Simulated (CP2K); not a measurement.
Runs of CP2K 2026.2 on TiSe. It takes space group Pm-3m (No. 221, cubic). The conventional cell has a = 3.204 Å, b = 3.204 Å, c = 3.204 Å, α = 90.00°, β = 90.00°, γ = 90.00°. Around Ti (site symmetry m-3m) lie 8 Se at 2.77 Å. Around Se (site symmetry m-3m) lie 8 Ti at 2.77 Å. The cell was built by a generator and needn't be a form met in nature.

```tsv
task	level	potentials or basis	U	k mesh	smearing	EPS_DEFAULT	NGRIDS	CUTOFF of the grids	PLUS_U_METHOD	points a segment of the path (NPOINTS)	gap on the mesh (eV)	pressure (GPa)
single point	PBE+U	GTH_POTENTIALS Ti GTH-PBE-q12, Se GTH-PBE-q6; DZVP-MOLOPT-SR-GTH basis	Ti d U = 4.0 eV	6 × 6 × 6	fermi-dirac 0.05 eV	1.0E-10	5	450 Ry	MULLIKEN	-	none	-
band structure	r2SCAN	POTENTIAL_UZH Ti GTH-SCAN-q12, Se GTH-SCAN-q6; TZVP-MOLOPT-SCAN-GTH basis	-	8 × 8 × 8	fermi-dirac 0.05 eV	1.0E-9	4	675 Ry	-	6	none	(b)
band structure	PBEsol	POTENTIAL_UZH Ti GTH-PBE-q12, Se GTH-PBE-q6; TZVP-MOLOPT-PBE-GTH basis	-	8 × 8 × 8	fermi-dirac 0.05 eV	1.0E-9	5	450 Ry	-	6	none	-3.9
single point	PBE	GTH_POTENTIALS Ti GTH-PBE-q12, Se GTH-PBE-q6; DZVP-MOLOPT-SR-GTH basis	-	6 × 6 × 6	fermi-dirac 0.05 eV	1.0E-10	5	450 Ry	-	-	none	1.2
single point	PBE	POTENTIAL_UZH Ti GTH-PBE-q12, Se GTH-PBE-q6; TZVP-MOLOPT-PBE-GTH basis	-	8 × 8 × 8	fermi-dirac 0.05 eV	1.0E-10	4	450 Ry	-	-	none	0.7
band structure	LDA	GTH_POTENTIALS Ti GTH-PADE-q12, Se GTH-PADE-q6; TZVP-MOLOPT-PBE-GTH basis	-	8 × 8 × 8	fermi-dirac 0.1 eV	1.0E-9	5	450 Ry	-	6	none	(a)
single point	PBE+U	GTH_POTENTIALS Ti GTH-PBE-q12, Se GTH-PBE-q6; DZVP-MOLOPT-SR-GTH basis	Ti d U = 2.0 eV	6 × 6 × 6	fermi-dirac 0.05 eV	1.0E-10	5	450 Ry	MULLIKEN	-	none	-
```

Alike in all rows: no spin polarisation; cell as given.

Problem. Fill in the values left out.

Solution. (a) -8.4; (b) 0.0.

Caveats: the basis of atomic orbitals isn't converged, which shifts pressures, moduli and gaps; this program's U acts on Mulliken populations of all basis functions of the shell, so it isn't the U of plane-wave codes (some runs); energies scatter by some meV and the pressure isn't listed (some runs); U without spin polarisation on a metal has little footing (some runs); the potentials were made for another functional, which shifts forces and pressure (some runs).

A k mesh can miss the band edges, and the runs leave out spin-orbit coupling on Se.

A gap of «none» marks a metal or a gap under the smearing width.

Not every run made on this cell is shown here.

Wall times with 2 atoms in the input: PBE+U single point (2 runs), 22 to 23 s each; PBE single point (2 runs), 22 to 28 s each; PBEsol band structure, 29 s; LDA band structure, 29 s; r2SCAN band structure, 80 s. They ran on one thread of AMD EPYC 9R45 (Zen 5) or Arm Neoverse V1. Launch command of the longest: `OMP_NUM_THREADS=1 cp2k.psmp -i tise_bands.inp -o tise_bands.out`. The times give a sense of scale, and aren't a controlled comparison. The hosts were shared with other jobs.
